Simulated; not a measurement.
Relaxed sheet of CdF₂ (a trial structure of the 1T type):

```yaml
crystal:
  lattice:
    - [3.53303, 0.00000, 0.00000]
    - [-1.76652, 3.05970, 0.00000]
    - [0.00000, 0.00000, 32.00000]
  periodic: [true, true, false]
  atoms:
    - { symbol: Cd, position: [0.00000, 0.00000, 0.50000] }
    - { symbol: F, position: [0.33333, 0.66667, 0.53141] }
    - { symbol: F, position: [0.66667, 0.33333, 0.46859] }
```

Computed with an electronic-structure code, DFT PBE+D3(BJ), scalar-relativistic, plane waves, PAW. Plane waves to 420 eV, a k mesh through Γ of 9×9×1 on the computed 3-atom cell and Gaussian smearing (0.02 eV); no spin polarisation. No periodic images along c.

Atoms relax at each strain; stress is positive in compression. Unstrained: gap 3.88 eV, thickness 2.010 Å.

Under strain along x (y held):

```csv
strain (%),ΔE (meV/cell),σxx (N/m),σyy (N/m),gap,thickness (Å)
-2,6.1,0.89,0.33,3.88 eV,2.057
+2,?,?,?,?,?
+5,34.0,-1.95,-0.74,3.76 eV,1.903
```

(1) Fill in the missing row.

An odd mesh misses points on the zone edge, so a gap read on it can be too wide.

## Answers

(1) ΔE (meV/cell): 5.5, σxx (N/m): -0.83, σyy (N/m): -0.29, gap: 3.85 eV, thickness (Å): 1.966.

Wall-clock times with 3 atoms in the input, where recorded: PBE+D3(BJ) cell relaxation, 13 s; PBE+D3(BJ) relaxation (3 runs), 36 to 44 s each. They ran on one thread (processor not recorded). The times give a sense of scale, and aren't a controlled comparison. The program was a development build.
